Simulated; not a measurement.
Computed with an electronic-structure code, DFT PBE, scalar-relativistic, plane waves, PAW. Settings: cutoff 420 eV, Γ-centred meshes spaced at most about 0.3 Å⁻¹, and about 0.25 Å⁻¹ or finer for metals (2π included), Gaussian smearing. No spin polarisation.

All energies are static (0 K, no zero-point motion).

**Question.** Order these relaxed structures of Ca₄YB₄ by energy, lowest first, with the energy over the lowest of them.
1.

Space group P-4m2 (No. 115). a = 3.591 Å, b = 3.591 Å, c = 17.186 Å, α = 90.00°, β = 90.00°, γ = 90.00°
| atom | site | symmetry | x | y | z |
| --- | --- | --- | --- | --- | --- |
| Ca | 2g | 2mm. | 0.0000 | 0.5000 | 0.8705 |
| Ca | 2f | 2mm. | 0.5000 | 0.5000 | 0.3358 |
| Y | 1d | -4m2 | 0.0000 | 0.0000 | 0.5000 |
| B | 4k | .m. | 0.2348 | 0.5000 | 0.0308 |

2.

Space group C2/m (No. 12). a = 11.083 Å, b = 5.242 Å, c = 6.503 Å, α = 90.00°, β = 98.91°, γ = 90.00°
```tsv
atom	site	symmetry	x	y	z
Ca	4i	m	0.8492	0.5000	0.1960
Ca	4i	m	0.8373	0.5000	0.7387
Y	2c	2/m	0.0000	0.0000	0.5000
B	4i	m	0.8803	0.0000	0.0716
B	4g	2	0.0000	0.8415	0.0000
```

3.

Space group I-42m (No. 121). a = 5.726 Å, b = 5.726 Å, c = 13.175 Å, α = 90.00°, β = 90.00°, γ = 90.00°
```csv
atom,site,symmetry,x,y,z
Ca,8i,..m,0.3109,0.6891,0.1464
Y,2a,-42m,0.0000,0.0000,0.0000
B,4c,222.,0.0000,0.5000,0.0000
B,4e,2.mm,0.0000,0.0000,0.1903
```

**Answer.** 2 (0 meV/atom), 1 (137 meV/atom), 3 (825 meV/atom). Counting B atoms around Ca and Y (those within 1.25 times the shortest such distance or 1.15 times the sum of covalent radii, 1.27 where that leaves under three; a plus sign parts nearer from farther groups; the shortest distance is added where it exceeds 1.18 times the sum of covalent radii; a slash parts the counts of unlike sites): cell 2 has Ca 3+2/5, Y 2+4; cell 1 has Ca 6/2+8 from 5.3 Å, Y 0; cell 3 has Ca 4, Y 2+4. Cell 2 holds B–B units of three or more atoms (shortest 1.66 Å); cell 1 holds B–B nets (shortest 1.69 Å) (bonds between like non-metal atoms; other contacts aren't counted). Origin: cell 1 and cell 3, invented; cell 2, invented, then shaken at random and relaxed again. Even the lowest of the cells shown lies +0.07 eV/atom against the elements.

Cells relaxed within their symmetry can be saddle points. Some candidate types were left out of the draw beforehand, so a known form may be missing.
